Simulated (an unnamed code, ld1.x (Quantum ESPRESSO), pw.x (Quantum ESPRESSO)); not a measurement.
**From atom to crystal: RRKJ potential for Co**

```json
{"Element": "Co", "Generator": "ld1.x (Quantum ESPRESSO) 7.5", "Type": "norm-conserving RRKJ (Kleinman–Bylander form)", "Functional": "PBE", "Relativity": "scalar-relativistic", "Frozen core": "[Ar]", "Valence charge": "9", "Reference configuration": "3d7 4s2 4p0", "Partial waves": "4p (bound, empty): rc 3.00 bohr; 3d (bound): rc 1.60 bohr; 4s (bound): rc 2.25 bohr", "Local potential": "the s channel", "Core correction": "Bessel-smoothed model core inside 1.15 bohr"}
```

Crystal test: fcc Co in pw.x 7.5, no spin, 16³ k-points, Fermi–Dirac smearing 0.01 Ry, cutoffs 120/480 Ry. The reference is all-electron LAPW (unnamed code) with the same functional, mesh and smearing; V0 and B0 come from Birch–Murnaghan fits to the pressures at five volumes. Errors are pseudo minus all-electron; Δ is the rms difference of the E(V) curves that follow from these fits, minima aligned, over ±6 % about the mean V0. Mesh and smearing are coarse, so the numbers serve the comparison and aren't converged zero-temperature values; the lattice is a test structure that the element need not adopt. Spin polarisation and strong correlation are left out, which matters for this element.

All-electron: a0 = 3.461 Å (V0 = 10.36 Å³/atom), B0 = 248.3 GPa.

Task: How far does the potential miss the all-electron equation of state?

Result: mean pressure error (GPa): +11.75; a0 (Å): 3.512; a0 error (%): +1.48; B0 error (%): -3.6; Δ (meV/atom): 25.0. The largest radius (3.00 bohr) exceeds half the bond length (2.31 bohr), so the spheres overlap, which is one possible source of error among others. This is a poor potential for the solid.

| V (Å³/atom) | P all-electron (GPa) | P pseudo (GPa) |
| --- | --- | --- |
| 9.863 | 13.76 | 27.95 |
| 10.122 | 6.11 | 18.94 |
| 10.382 | -0.50 | 11.12 |
| 10.642 | -6.23 | 4.32 |
| 10.901 | -11.17 | -1.60 |

Task: At the middle volume, how do free energy and pressure move when the wave cutoff is lowered (ecutrho kept at four times it)?

Result:

```tsv
cutoff (Ry)	shift of F (meV/atom)	shift of P (GPa)
54	+3106.1	-369.61
72	+70.5	-1.63
96	+11.7	-2.00
```

The run at the middle volume (145 k-points, 6 iterations) took about 31 s on one core of a shared host (Neoverse-V1, 32 threads, 247 GiB, load 35).
